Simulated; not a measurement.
Two states of MnVAs

```xyz
12
Lattice="7.5234 0.1966 0.0015 0.0983 3.8694 0.0737 0.0013 0.1284 6.5374" Properties=species:S:1:pos:R:3 pbc="T T T"
Mn    7.5696    2.2347    2.3926
Mn    3.7396    1.9305    2.2884
Mn    1.9660    3.8839    4.3154
Mn    5.9527    4.0194    4.2365
V     7.5708    4.1760    6.5805
V     3.8285    4.0718    6.5264
V     1.8412    1.8676    6.4648
V     5.6383    2.2330    6.3080
As    7.4501    2.1635    4.8505
As    3.8782    2.2248    4.6654
As    2.0080    3.8911    1.7531
As    5.6505    3.9711    1.9545
```

Level: r2SCAN; 500 eV; 3×5×3 (shifted by 0, 0, 0.5 steps) mesh; fermi-dirac occupations (width 0.1 eV); the program, fixed geometry.

State A: Mn1 up, Mn2 up, Mn3 down, Mn4 down, V5 down, V6 down, V7 up, V8 up (collinear spin). State B: Mn1 up, Mn2 down, Mn3 down, Mn4 up, V5 up, V6 up, V7 down, V8 down (collinear spin).

**Question.** Compare the two self-consistent states.

**Answer.** State A is lower by 37.2 meV an atom at zero smearing; in free energy at this smearing B lies +36.6 meV an atom from A.

| state | free energy (meV/atom) | largest moment in a small sphere (μB) | net moment (μB/cell) | gap on mesh (eV) | pressure (GPa) | largest force (eV/Å) |
| --- | --- | --- | --- | --- | --- | --- |
| A | 0.0 | 3.87 | 0.59 | metal | -1.2 | 3.34 |
| B | 36.6 | 3.90 | 0.28 | metal | -0.4 | 3.66 |

Origin: a strained cell with displaced atoms, so it need not be a known compound. Caveats: the k mesh is coarse if the cell is a metal; atoms or cell far from equilibrium.

Time and hardware: of two timed runs behind this (inputs of 12 atoms), the shorter took 5 min of wall time and the longer 5.2 min, on 2 threads (processor not recorded). The program was a development build.
